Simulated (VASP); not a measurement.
# Nb: Nb into a neighbouring Nb vacancy, part 3 of 5

Aim: the barrier for one hop in Nb: Nb into a neighbouring Nb vacancy.

VASP 6.6.1; PBEsol; plane waves and PAW (Nb_pv).

So far. Step 2 (Relax the host): The run ended after 3 ionic steps, 0.002 eV below its first step, once forces and stress met EDIFFG = -0.02. Step 3 (Relax the start): The run ended after 11 ionic steps, 0.454 eV below its first step, once the forces on the free atoms met EDIFFG = -0.05.

## 4. Relax the end

The end state is relaxed in the same way, so that both ends share their errors.

INCAR reads:

```
SYSTEM = Nb
PREC = Normal
ENCUT = 280
EDIFF = 1E-05
NELM = 120
ISMEAR = 1
SIGMA = 0.15
LREAL = Auto
ALGO = Fast
GGA = PS
NBANDS = 342
LASPH = .TRUE.
LORBIT = 11
LWAVE = .FALSE.
LCHARG = .FALSE.
KPAR = 6
IBRION = 2
NSW = 60
ISIF = 2
EDIFFG = -0.05
POTIM = 0.4
MAXMIX = 40
ISYM = 0
```

POSCAR reads:

```
Nb
1.0
    9.8574587496      0.0000000000      0.0000000000
    0.0000000000      9.8574587496      0.0000000000
    0.0000000000      0.0000000000      9.8574587496
Nb
53
Direct
    0.3333301541      0.0018251487     -0.0004801711
    0.6653897556      0.0004697175      0.0014205522
    0.0013465084      0.3373353259      0.0004243842
   -0.0012019530     -0.0002556018      0.3331862395
    0.0002206195     -0.0000609240      0.0003529631
    0.3299433114      0.3350165845     -0.0011661003
    0.3309530876      0.0012939464      0.3360060830
    0.5010003149      0.1669936461      0.1647752658
    0.6724928485      0.3351193080     -0.0023115383
    0.6650848434      0.0001764740      0.3301789075
    0.8336754710      0.1657352470      0.1691546722
    0.0019521353      0.6611656841      0.0000846112
   -0.0032817129      0.3355847006      0.3336744067
    0.1677793378      0.4978389466      0.1703764063
    0.3374319015      0.6645063309      0.0007564122
   -0.0013660771     -0.0000478215      0.6640987899
    0.1704549565      0.1647002785      0.4993992695
    0.3343508023      0.3320194842      0.3328477874
    0.4988564196      0.4997292187      0.1642917288
    0.6657780237      0.6662468974     -0.0006771035
    0.3334483527     -0.0005946811      0.6681948728
    0.4993442612      0.1663894155      0.4986512115
    0.6655984100      0.3307677780      0.3343859067
    0.8310152551      0.4984867167      0.1673955455
    0.6674834560     -0.0008118010      0.6625697369
    0.8341865213      0.1671933003      0.4971343908
    0.0015629223      0.6652441910      0.3310483872
    0.1668608967      0.8329712310      0.1670777747
   -0.0032579351      0.3370102041      0.6654439203
    0.1635428204      0.5012555816      0.4992801306
    0.3339924453      0.6659776282      0.3332121249
    0.5004986536      0.8318184340      0.1680437754
    0.1657132768      0.1649021406      0.8334896260
    0.3342362867      0.3328685495      0.6649166826
    0.5012574956      0.4964284329      0.4979084586
    0.6667468555      0.6639051854      0.3333901314
    0.8332220204      0.8351568049      0.1648106298
    0.4987300854      0.1673426658      0.8283471322
    0.6729564060      0.3319158265      0.6651858894
    0.8350804925      0.4999191844      0.4963896808
    0.8346053191      0.1684021603      0.8324204281
   -0.0005713447      0.6676526908      0.6648228238
    0.1675561222      0.8337376941      0.4986306154
    0.1638422027      0.4995422637      0.8315571711
    0.3353651150      0.6669590045      0.6682534540
    0.5002731372      0.8338667388      0.4984113575
    0.5013554151      0.5036210109      0.8327050019
    0.6654639743      0.6663464286      0.6656901873
    0.8319100876      0.8336137172      0.4994097515
    0.8362526934      0.5000004091      0.8339905249
    0.1685982434      0.8327231236      0.8362483575
    0.4987163138      0.8316933007      0.8325902066
    0.8331005808      0.8304901701      0.8332621288
```

KPOINTS reads:

```
Automatic mesh
0
Monkhorst-Pack
2 2 2
0 0 0
```

The projector-augmented-wave data sets are Nb_pv (PBE family, release 64).

On the command line:

```console
> mpirun -np 6 vasp_std
```

Output:

```text
[... set-up lines as in an earlier step ...]
 entering main loop
       N       E                     dE             d eps       ncg     rms          rms(c)
DAV:   1     0.595062768264E+04    0.59506E+04   -0.20799E+05  2800   0.126E+03
DAV:   2    -0.684987430002E+02   -0.60191E+04   -0.58989E+04  2736   0.679E+02
DAV:   3    -0.542077159628E+03   -0.47358E+03   -0.44170E+03  4528   0.148E+02
DAV:   4    -0.596578632126E+03   -0.54501E+02   -0.48447E+02  4408   0.411E+01
DAV:   5    -0.600988588764E+03   -0.44100E+01   -0.41313E+01  4224   0.112E+01    0.138E+02
RMM:   6    -0.578207115081E+03    0.22781E+02   -0.55865E+01  3319   0.168E+01    0.587E+01
RMM:   7    -0.595034700904E+03   -0.16828E+02   -0.84706E+01  3611   0.189E+01    0.226E+01
RMM:   8    -0.568712932028E+03    0.26322E+02   -0.22447E+01  3251   0.133E+01    0.596E+00
RMM:   9    -0.569115086366E+03   -0.40215E+00   -0.74530E+00  3698   0.416E+00    0.462E+00
RMM:  10    -0.569196459525E+03   -0.81373E-01   -0.18470E+00  4442   0.205E+00    0.403E+00
RMM:  11    -0.569210306434E+03   -0.13847E-01   -0.65224E-01  3813   0.848E-01    0.384E+00
RMM:  12    -0.569191075203E+03    0.19231E-01   -0.23682E-01  3704   0.729E-01    0.319E+00
RMM:  13    -0.569187369849E+03    0.37054E-02   -0.19514E-01  3619   0.733E-01    0.145E+00
RMM:  14    -0.569184505221E+03    0.28646E-02   -0.10111E-01  3563   0.587E-01    0.541E-01
RMM:  15    -0.569189474494E+03   -0.49693E-02   -0.52367E-02  3721   0.315E-01    0.503E-01
RMM:  16    -0.569190331353E+03   -0.85686E-03   -0.28472E-02  3850   0.180E-01    0.355E-01
RMM:  17    -0.569190824289E+03   -0.49294E-03   -0.20373E-02  3721   0.134E-01    0.195E-01
RMM:  18    -0.569191608084E+03   -0.78380E-03   -0.13953E-02  3724   0.105E-01    0.721E-02
RMM:  19    -0.569192381297E+03   -0.77321E-03   -0.84151E-03  3735   0.696E-02    0.417E-02
RMM:  20    -0.569192878611E+03   -0.49731E-03   -0.52348E-03  3776   0.483E-02    0.352E-02
RMM:  21    -0.569193191370E+03   -0.31276E-03   -0.32951E-03  2803   0.336E-02    0.306E-02
RMM:  22    -0.569193377980E+03   -0.18661E-03   -0.20537E-03  2695   0.280E-02    0.151E-02
RMM:  23    -0.569193507421E+03   -0.12944E-03   -0.13495E-03  2615   0.200E-02    0.909E-03
RMM:  24    -0.569193592870E+03   -0.85449E-04   -0.86490E-04  2435   0.162E-02    0.704E-03
RMM:  25    -0.569193653203E+03   -0.60332E-04   -0.59491E-04  2323   0.131E-02    0.610E-03
RMM:  26    -0.569193692721E+03   -0.39518E-04   -0.39858E-04  2217   0.115E-02    0.193E-03
RMM:  27    -0.569193720540E+03   -0.27819E-04   -0.27408E-04  2144   0.859E-03    0.359E-03
RMM:  28    -0.569193738481E+03   -0.17941E-04   -0.17973E-04  1519   0.745E-03    0.423E-03
RMM:  29    -0.569193750715E+03   -0.12234E-04   -0.12437E-04  1384   0.606E-03    0.349E-03
RMM:  30    -0.569193758620E+03   -0.79055E-05   -0.79347E-05  1370   0.575E-03
   1 F= -.56919376E+03 E0= -.56918892E+03  d E =-.569194E+03
 curvature:   0.00 expect dE= 0.000E+00 dE for cont linesearch  0.000E+00
 trial: gam= 0.00000 g(F)=  0.191E+00 g(S)=  0.000E+00 ort = 0.000E+00 (trialstep = 0.100E+01)
 search vector abs. value=  0.191E+00
 bond charge predicted
       N       E                     dE             d eps       ncg     rms          rms(c)
DAV:   1    -0.568966749293E+03    0.22700E+00   -0.28504E+01  3568   0.186E+01    0.201E+00
RMM:   2    -0.569242819613E+03   -0.27607E+00   -0.32735E+00  3787   0.516E+00    0.155E+00
RMM:   3    -0.569351170276E+03   -0.10835E+00   -0.10400E+00  4236   0.241E+00    0.888E-01
RMM:   4    -0.569362344925E+03   -0.11175E-01   -0.12147E-01  4205   0.864E-01    0.105E+00
RMM:   5    -0.569362850123E+03   -0.50520E-03   -0.30701E-02  3937   0.343E-01    0.984E-01
RMM:   6    -0.569373206543E+03   -0.10356E-01   -0.27386E-02  3729   0.218E-01    0.106E+00
RMM:   7    -0.569376391760E+03   -0.31852E-02   -0.97633E-03  4034   0.123E-01    0.112E+00
RMM:   8    -0.569374916161E+03    0.14756E-02   -0.41547E-03  4150   0.651E-02    0.109E+00
RMM:   9    -0.569365820198E+03    0.90960E-02   -0.42616E-03  3840   0.134E-01    0.921E-01
RMM:  10    -0.569361313961E+03    0.45062E-02   -0.99791E-03  3919   0.167E-01    0.799E-01
RMM:  11    -0.569362084593E+03   -0.77063E-03   -0.25169E-03  3846   0.754E-02    0.786E-01
RMM:  12    -0.569362267344E+03   -0.18275E-03   -0.11003E-03  3881   0.346E-02    0.784E-01
RMM:  13    -0.569361957679E+03    0.30967E-03   -0.16912E-03  3803   0.449E-02    0.776E-01
RMM:  14    -0.569361903410E+03    0.54269E-04   -0.34341E-04  3160   0.265E-02    0.775E-01
RMM:  15    -0.569363925049E+03   -0.20216E-02   -0.45797E-04  3862   0.377E-02    0.806E-01
RMM:  16    -0.569363590147E+03    0.33490E-03   -0.26804E-03  4538   0.105E-01    0.879E-01
RMM:  17    -0.569362319816E+03    0.12703E-02   -0.10584E-02  4970   0.157E-01    0.814E-01
RMM:  18    -0.569360680269E+03    0.16395E-02   -0.13060E-02  5174   0.170E-01    0.588E-01
RMM:  19    -0.569360931093E+03   -0.25082E-03   -0.11304E-02  5176   0.165E-01    0.441E-01
RMM:  20    -0.569357567356E+03    0.33637E-02   -0.43733E-03  5176   0.151E-01    0.280E-01
RMM:  21    -0.569356587799E+03    0.97956E-03   -0.39229E-03  3904   0.793E-02    0.211E-01
RMM:  22    -0.569356092583E+03    0.49522E-03   -0.22174E-03  3904   0.682E-02    0.144E-01
RMM:  23    -0.569356282432E+03   -0.18985E-03   -0.24098E-03  4540   0.714E-02    0.220E-01
RMM:  24    -0.569356422482E+03   -0.14005E-03   -0.71707E-04  3227   0.298E-02    0.257E-01
RMM:  25    -0.569356294924E+03    0.12756E-03   -0.21956E-04  2884   0.246E-02    0.257E-01
RMM:  26    -0.569356198797E+03    0.96127E-04   -0.69752E-05  2607   0.161E-02    0.256E-01
RMM:  27    -0.569356238260E+03   -0.39463E-04   -0.56563E-05  2322   0.998E-03    0.270E-01
RMM:  28    -0.569356150276E+03    0.87984E-04   -0.37474E-05  2002   0.145E-02    0.279E-01
RMM:  29    -0.569356169286E+03   -0.19010E-04   -0.36247E-05  1940   0.128E-02    0.311E-01
RMM:  30    -0.569356157064E+03    0.12222E-04   -0.19768E-05  1604   0.120E-02    0.330E-01
RMM:  31    -0.569356151206E+03    0.58586E-05   -0.10815E-05  1524   0.105E-02
   2 F= -.56935615E+03 E0= -.56935454E+03  d E =-.162393E+00
[... from here on, the cycles between the ionic steps are left out ...]
   3 F= -.56950611E+03 E0= -.56951318E+03  d E =-.312349E+00
   4 F= -.56951667E+03 E0= -.56952240E+03  d E =-.322909E+00
   5 F= -.56957387E+03 E0= -.56958199E+03  d E =-.572020E-01
   6 F= -.56962055E+03 E0= -.56963067E+03  d E =-.103885E+00
   7 F= -.56962221E+03 E0= -.56963224E+03  d E =-.105547E+00
   8 F= -.56964280E+03 E0= -.56964818E+03  d E =-.205822E-01
   9 F= -.56964650E+03 E0= -.56964941E+03  d E =-.242864E-01
  10 F= -.56964668E+03 E0= -.56964911E+03  d E =-.244698E-01
 curvature:  -2.17 expect dE=-0.466E-02 dE for cont linesearch -0.107E-06
 trial: gam= 0.04022 g(F)=  0.215E-02 g(S)=  0.000E+00 ort = 0.300E-04 (trialstep = 0.231E+01)
 search vector abs. value=  0.218E-02
 bond charge predicted
       N       E                     dE             d eps       ncg     rms          rms(c)
DAV:   1    -0.569627334790E+03    0.19343E-01   -0.17469E+00  3424   0.460E+00    0.484E-01
RMM:   2    -0.569642893521E+03   -0.15559E-01   -0.18843E-01  3680   0.124E+00    0.349E-01
RMM:   3    -0.569648831785E+03   -0.59383E-02   -0.50487E-02  4037   0.549E-01    0.189E-01
RMM:   4    -0.569650085169E+03   -0.12534E-02   -0.11590E-02  4109   0.259E-01    0.265E-01
RMM:   5    -0.569650139839E+03   -0.54669E-04   -0.19509E-03  3925   0.983E-02    0.269E-01
RMM:   6    -0.569650037797E+03    0.10204E-03   -0.83805E-04  3922   0.610E-02    0.227E-01
RMM:   7    -0.569649906414E+03    0.13138E-03   -0.58743E-04  3709   0.502E-02    0.171E-01
RMM:   8    -0.569649834437E+03    0.71977E-04   -0.49573E-04  3980   0.421E-02    0.902E-02
RMM:   9    -0.569649829551E+03    0.48860E-05   -0.22694E-04  3574   0.270E-02    0.509E-02
RMM:  10    -0.569649816365E+03    0.13186E-04   -0.86329E-05  2731   0.211E-02    0.429E-02
RMM:  11    -0.569649816930E+03   -0.56463E-06   -0.44661E-05  2085   0.137E-02
  11 F= -.56964982E+03 E0= -.56965159E+03  d E =-.313324E-02
 trial-energy change:   -0.003133  1 .order   -0.002935   -0.004979   -0.000891
 step:   2.6898(harm=  2.8173)  dis= 0.00522  next Energy=  -569.649890 (dE=-0.321E-02)
 reached required accuracy - stopping structural energy minimisation
```

Wall time 24 min (6 MPI ranks of Intel Xeon Platinum 8259CL at 2.50GHz (Skylake/Cascade Lake), shared host); peak memory 3.3 GiB; 2.1 h of CPU time.

OUTCAR, selected parts (step 4):

```text
 Found      4 irreducible k-points:

   NELECT =     583.0000    total number of electrons

 E-fermi :   4.8464

 k-point     1 :       0.2500    0.2500    0.2500
  band No.  band energies     occupation
    ...
    289       4.8035      1.46273
    290       4.8110      1.38685
    291       4.8166      1.32890
    292       4.8521      0.93578
    293       4.8879      0.55049
    294       4.8939      0.49231
    295       4.9186      0.28061
    296       4.9230      0.24798
    297       4.9562      0.05864
    298       4.9647      0.02565
    ...

 k-point     2 :      -0.2500    0.2500    0.2500
  band No.  band energies     occupation
    ...
    290       4.8077      1.42041
    291       4.8150      1.34555
    292       4.8520      0.93624
    293       4.8889      0.54051
    294       4.8929      0.50214
    295       4.9189      0.27792
    296       4.9224      0.25212
    297       4.9590      0.04746
    298       4.9657      0.02232
    299       4.9757     -0.00842
    ...

  Total      -16.3077829    -16.2847855    -16.2829607      0.0501713     -0.0158254      0.0054724
  in kB      -27.2778790    -27.2394115    -27.2363591      0.0839210     -0.0264710      0.0091536
  external PRESSURE =     -27.2512165 kB  Pullay stress =       0.0000000 kB

 POSITION                                       TOTAL-FORCE (eV/Angst)
 -----------------------------------------------------------------------------------
      3.21437      0.06947      0.07249        -0.001552     -0.003389     -0.004368
      6.57203      9.84595      9.83254        -0.005908     -0.002240     -0.010830
      0.08157      3.21681      0.06613         0.003277      0.009738      0.004752
      0.06196      0.07069      3.21199        -0.007007      0.008328     -0.004432
      0.06838      0.07598      0.06915        -0.002272      0.003391      0.000198
      3.22873      3.21198      0.06737        -0.002193      0.004215     -0.003864
      3.20249      0.06180      3.21467        -0.008615     -0.004770      0.008520
      4.91865      1.63361      1.62764         0.000513     -0.006139     -0.011448
      6.57768      3.28947      9.83123         0.009286      0.005031     -0.012159
      6.56359      9.84097      3.27729        -0.010364      0.003733     -0.005872
      8.21865      1.63826      1.62464         0.006036      0.001725     -0.011579
      9.85509      6.57737      9.85257         0.008670     -0.008089      0.008863
      0.07353      3.21191      3.20664        -0.004931      0.005831      0.000612
      1.64533      4.92056      1.64984         0.011088     -0.010891      0.011489
      3.29813      6.57069      9.85494         0.000339     -0.003388      0.007080
      9.84931      9.85441      6.57047        -0.003446      0.004613     -0.001173
      1.64024      1.64299      4.92112         0.002740      0.003476     -0.000124
      3.21097      3.20567      3.21006         0.000909     -0.008722      0.001098
      4.91611      4.90224      1.63254         0.010438     -0.000707     -0.002787
      6.57903      6.56633      9.84020        -0.010010      0.007010     -0.003727
      3.29288      9.84946      6.56931        -0.006553     -0.000746      0.007417
      4.90818      1.63906      4.89434         0.006290     -0.010298     -0.000997
      6.57213      3.28565      3.27154        -0.006218     -0.010724     -0.002537
      8.23625      4.90972      1.63217        -0.005721     -0.002855      0.003060
      6.57225      9.84987      6.55274        -0.006502     -0.004828     -0.012214
      8.22732      1.64070      4.89542        -0.004816     -0.000896     -0.008522
      9.84736      6.56814      3.29892        -0.003635      0.004754     -0.003125
      1.63663      8.22122      1.65413         0.004084     -0.001739      0.005625
      0.00090      3.29753      6.56754        -0.005727      0.005385     -0.006748
      1.64832      4.90944      4.91776        -0.004958      0.008130      0.011061
      3.29099      6.56485      3.29664         0.000042     -0.001765      0.010407
      4.90803      8.22124      1.63321        -0.001291     -0.010457      0.010000
      1.64896      1.64773      8.22231         0.002773      0.003994      0.004488
      3.30173      3.29196      6.56711        -0.001688      0.000385     -0.003013
      4.94024      4.93076      4.92490         0.001810     -0.019142      0.002240
      6.57061      6.56256      3.28045        -0.007744     -0.003979      0.007581
      8.22457      8.22677      1.63758        -0.003112     -0.000462     -0.009379
      4.91823      1.64143      8.21470         0.007821      0.000501     -0.015024
[...]
-----------------------------------------------------------------------------------
    total drift:                                0.008533     -0.003478      0.021053

  FREE ENERGIE OF THE ION-ELECTRON SYSTEM (eV)
  ---------------------------------------------------
  free  energy   TOTEN  =      -569.6498169299 eV

  energy  without entropy=     -569.6551261527  energy(sigma->0) =     -569.65158667

 total charge
# of ion       s       p       d       tot
------------------------------------------
    1        0.429   6.274   3.106   9.809
    2        0.428   6.297   3.146   9.870
    3        0.429   6.275   3.104   9.807
    4        0.429   6.275   3.104   9.809
    5        0.429   6.275   3.104   9.807
    6        0.429   6.275   3.108   9.812
    7        0.429   6.275   3.104   9.808
    8        0.442   6.293   3.199   9.934
    9        0.428   6.297   3.145   9.870
   10        0.428   6.297   3.143   9.868
   11        0.442   6.293   3.198   9.933
   12        0.428   6.297   3.143   9.868
   13        0.429   6.275   3.102   9.806
   14        0.442   6.293   3.197   9.932
   15        0.428   6.297   3.143   9.868
   16        0.428   6.297   3.144   9.869
   17        0.442   6.294   3.198   9.934
   18        0.429   6.275   3.105   9.808
   19        0.427   6.308   3.113   9.847
   20        0.430   6.309   3.131   9.869
   21        0.428   6.297   3.144   9.869
   22        0.427   6.308   3.111   9.846
   23        0.428   6.297   3.144   9.869
   24        0.427   6.308   3.111   9.846
   25        0.430   6.309   3.130   9.869
   26        0.427   6.308   3.111   9.845
   27        0.428   6.296   3.145   9.870
   28        0.442   6.293   3.199   9.934
   29        0.428   6.297   3.144   9.868
   30        0.427   6.308   3.112   9.846
   31        0.428   6.297   3.145   9.870
   32        0.426   6.307   3.112   9.845
   33        0.441   6.293   3.198   9.932
   34        0.428   6.297   3.145   9.870
   35        0.430   6.309   3.120   9.859
   36        0.430   6.309   3.130   9.869
   37        0.427   6.308   3.112   9.846
[...]
--------------------------------------------------
tot         22.795 333.843 166.019 522.658

[... 6 parts as in an earlier step ...]

[... 4 further parts left out ...]
```

Relaxation path:

| step | energy less that of the first step (eV) | largest force (eV/Å) |
| --- | --- | --- |
| 1 | 0.0000 | 0.5986 |
| 2 | -0.1624 | 0.5032 |
| 3 | -0.3123 | 0.3983 |
| 4 | -0.3229 | 0.3685 |
| 5 | -0.3801 | 0.2998 |
| 6 | -0.4268 | 0.1436 |
| 7 | -0.4285 | 0.1654 |
| 8 | -0.4490 | 0.0834 |
| 9 | -0.4527 | 0.0605 |
| 10 | -0.4529 | 0.0620 |
| 11 | -0.4561 | 0.0214 |

The atoms that moved most (Å):

| atom | dx | dy | dz | length |
| --- | --- | --- | --- | --- |
| Nb13 | 0.106 | -0.096 | -0.083 | 0.165 |
| Nb3 | 0.068 | -0.108 | 0.062 | 0.142 |
| Nb18 | -0.085 | -0.067 | -0.071 | 0.129 |
| Nb4 | 0.074 | 0.073 | -0.072 | 0.127 |
| Nb7 | -0.060 | 0.049 | -0.097 | 0.124 |
| Nb6 | -0.024 | -0.090 | 0.079 | 0.122 |
| Nb5 | 0.066 | 0.077 | 0.066 | 0.121 |
| Nb1 | -0.071 | 0.051 | 0.077 | 0.117 |

This step gave:

* electronic cycles: 169
* free energy (TOTEN): -569.6498 eV
* energy at zero smearing: -569.6516 eV

The run ended after 11 ionic steps, 0.456 eV below its first step, once the forces on the free atoms met EDIFFG = -0.05.

(Continued in part 4 of 5.)

[Lines on the potential files, build, host, timing and source positions are cut from VASP's logs without a mark.]

[Logs are printed without paths, hosts, clocks, repeated set-up lines and the standing remarks that a program may print on its own settings, such as how far it seeks lower states.]

[Hosts, paths, dates, database ids (printed as entryN), source tags and the programs' standing remarks are cut or masked in the printed files.]

[Runs that stopped without an error message from VASP are left out.]
